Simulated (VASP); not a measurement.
Crystal: NdN.

```
Nd N
1.0
     0.00000    2.56600    2.56600
     2.56600    0.00000    2.56600
     2.56600    2.56600    0.00000
Nd N
1 1
Direct
  0.50000 0.50000 0.50000
  0.00000 0.00000 0.00000
```

The cell comes from a database or a generator and needn't be the stable form of this composition.

Base run:

- Program: VASP 6.6.1
- Functional: PBEsol
- Potentials or basis: VASP PAW PBE potentials, release 64 (Nd, N)
- Cutoff: 520 eV
- k mesh: 6 × 6 × 6
- Occupations: gaussian, width 0.05 eV
- Spin: collinear spin, ferromagnetic start
- Starting moments: [3.0, 0.0] μB
- Hubbard terms: Nd f U = 6 eV

Its results: pressure -3.0 GPa; site moments Nd +2.86; N -0.12 μB.

Problem. The run is repeated on the same cell with these changes: further incar settings from ALGO = Normal; EDIFF = 1e-07; NBANDS = 20 to ALGO = Normal; EDIFF = 1e-06; NBANDS = 20; fixed moment from none to 2 μB. What comes out?

Solution. Pressure -5.3 GPa; site moments Nd +2.57; N -0.35 μB.

Caveats: the magnetic or orbital state may not be the lowest; the PAW data sets were made with another functional, which shifts forces and pressure a little; the total moment is fixed, so each spin has its own Fermi level (some runs).

Of two timed runs behind this (PBEsol+U single point; inputs of 2 atoms), the shorter took 61 s of wall time and the longer 64 s, on one MPI rank of Intel Xeon Platinum 8488C (Sapphire Rapids). Launch command: `mpirun -np 1 vasp_std > vasp.out`. The hosts were shared with other jobs.
